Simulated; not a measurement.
**La2O3-type Th₂N₃**

Computed with an electronic-structure code (plane waves, PAW, 420 eV cutoff): PBE with spin–orbit coupling, two-component spinors, 8×8×6 k-mesh, Gaussian smearing of 0.05 eV. The datasets are the program's generated set soft_2.

```yaml
crystal:
  lattice:
    - [3.89587, 0.00000, 0.00000]
    - [-1.94794, 3.37392, 0.00000]
    - [0.00000, 0.00000, 6.16305]
  atoms:
    - { symbol: Th, position: [0.33333, 0.66667, 0.24901] }
    - { symbol: Th, position: [0.66667, 0.33333, 0.75099] }
    - { symbol: N, position: [0.00000, 0.00000, 0.00000] }
    - { symbol: N, position: [0.33333, 0.66667, 0.64202] }
    - { symbol: N, position: [0.66667, 0.33333, 0.35798] }
```

The start was a prototype's sites filled with these elements; the Crystallography Open Database holds the compound in this structure.

Path: Γ–M–K–Γ–A–L–H–A | L–M | H–K, with Γ = (0.000, 0.000, 0.000), M = (0.500, 0.000, 0.000), K = (0.333, 0.333, 0.000), A = (0.000, 0.000, 0.500), L = (0.500, 0.000, 0.500), H = (0.333, 0.333, 0.500) in reciprocal vectors of the calculation's cell.

Question: Is it a metal or an insulator, and if it has a gap, where are the band edges on this path?

Answer: A metal: bands cross the Fermi level.

Levels between -3 and 4 eV from the Fermi level at the path's named points:
```tsv
point	below E_F (eV)	above E_F (eV)
Γ	-2.91 -2.91 -2.91 -2.91 -2.59 -2.59 -2.39 -2.39 -2.35 -2.35 -0.71 -0.71 -0.59 -0.59 -0.08 -0.08	2.70 2.70 3.14 3.14 3.18 3.18
M	-2.70 -2.70 -2.43 -2.43 -1.75 -1.75 -1.19 -1.19 -0.75 -0.75 -0.38 -0.38 -0.35 -0.35 -0.07 -0.07	2.39 2.39 3.40 3.40
K	-2.36 -2.36 -2.29 -2.29 -2.08 -2.08 -1.64 -1.64 -1.29 -1.29 -1.19 -1.19 -1.14 -1.14 -1.00 -1.00	0.42 0.42 2.57 2.57 3.53 3.53 3.53 3.53 3.86 3.86
A	-2.37 -2.37 -2.32 -2.32 -1.33 -1.33 -1.15 -1.15 -0.59 -0.59 -0.36 -0.36	3.31 3.31 3.33 3.33 3.40 3.40 3.73 3.73
L	-2.76 -2.76 -1.79 -1.79 -1.61 -1.61 -1.29 -1.29 -0.96 -0.96 -0.95 -0.95 -0.11 -0.11	0.31 0.31 3.05 3.05 3.42 3.42 3.90 3.90
H	-2.26 -2.26 -1.68 -1.68 -1.59 -1.59 -1.06 -1.06 -0.26 -0.26 -0.07 -0.07	0.28 0.28 3.06 3.06 3.70 3.70 3.81 3.81 3.84 3.84
```

With 39 valence electrons in the calculation's cell and no magnetic order, the Kramers pairs of bands, two electrons each, can't all be full or empty: band theory demands a metal. (Only strong correlation, outside this picture, could make a Mott insulator of it.) A formal count (Th⁴⁺, N³⁻) falls 1 electron a formula unit short of closing the anions' shells, so the anion bands keep holes, which fits the metal found.

Cost: the run behind this (5 atoms in its input, 2 SCF iterations) took 34 s on 8 threads (processor not recorded). The program was a development build.
